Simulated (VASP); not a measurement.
Write the native input for VASP 6.6.1 that does the following.

```yaml
Task: single point
Functional: PBEsol
Potentials_or_basis: VASP PAW PBE potentials, release 64 (Cr_pv, N)
Cutoff: 520 eV
k_mesh: 6 × 6 × 6
Occupations: gaussian, width 0.05 eV
Spin: collinear spin, ferrimagnetic start
Starting_moments: "[3.0, -1.5, 0.0, 0.0] μB"
Hubbard_terms: Cr d U = 2 eV
Supercell_matrix: "[0, 1, 1, 1, 0, 1, 1, 1, 0]"
Further_INCAR_settings: ALGO = Fast; EDIFF = 1e-06
```

The structure of CrN lies in POSCAR:

```
CrN
1.0
    0.0000000000      2.6064777300      2.6064777300
    2.6064777300      0.0000000000      2.6064777300
    2.6064777300      2.6064777300      0.0000000000
Cr N
2 2
Direct
    0.0000000000      0.0000000000      0.0000000000
    0.5000000000      0.5000000000      0.5000000000
    0.2500000000      0.2500000000      0.2500000000
    0.7500000000      0.7500000000      0.7500000000
```

The cell comes from a database or a generator and needn't be the stable form of this composition.

The input as run:

INCAR

```
PREC = Accurate ; ENCUT = 520
EDIFF = 1E-6 ; ISMEAR = 0
SIGMA = 0.05 ; LREAL = False
LASPH = True ; NELM = 150
ALGO = Fast ; ISIF = 2
LWAVE = False ; LCHARG = False
ISPIN = 2 ; MAGMOM = 3 -1.5 0 0
LORBIT = 11 ; LMAXMIX = 4
LDAU = True ; LDAUTYPE = 2
LDAUL = 2 -1 ; LDAUU = 2 0
LDAUJ = 0 0 ; LDAUPRINT = 1
GGA = PS
```

KPOINTS

```
Automatic mesh
0
Gamma
  6 6 6
```

Potentials or basis: VASP PAW PBE potentials, release 64 (Cr_pv, N).

Command:

```bash
$ cat potpaw_PBE.64/Cr_pv/POTCAR potpaw_PBE.64/N/POTCAR > POTCAR
$ mpirun -np 1 vasp_std > vasp.out
```

It gave:

* Pressure: -20.9 GPa
* Band gap on the k mesh: none (metal or under the smearing width)
* Net moment: 2.00 μB per cell
* Site moments: Cr +3.02, -0.50; N -0.25 μB
* Valence electrons inside the program's atomic spheres: Cr 10.74, 10.75; N 3.59

Caveat: the PAW data sets were made with another functional, which shifts forces and pressure a little.

Run time: 23 s on 1 thread of Intel(R) Xeon(R) 6975P-C (Granite Rapids), on a shared host, peak memory 0.17 GiB.
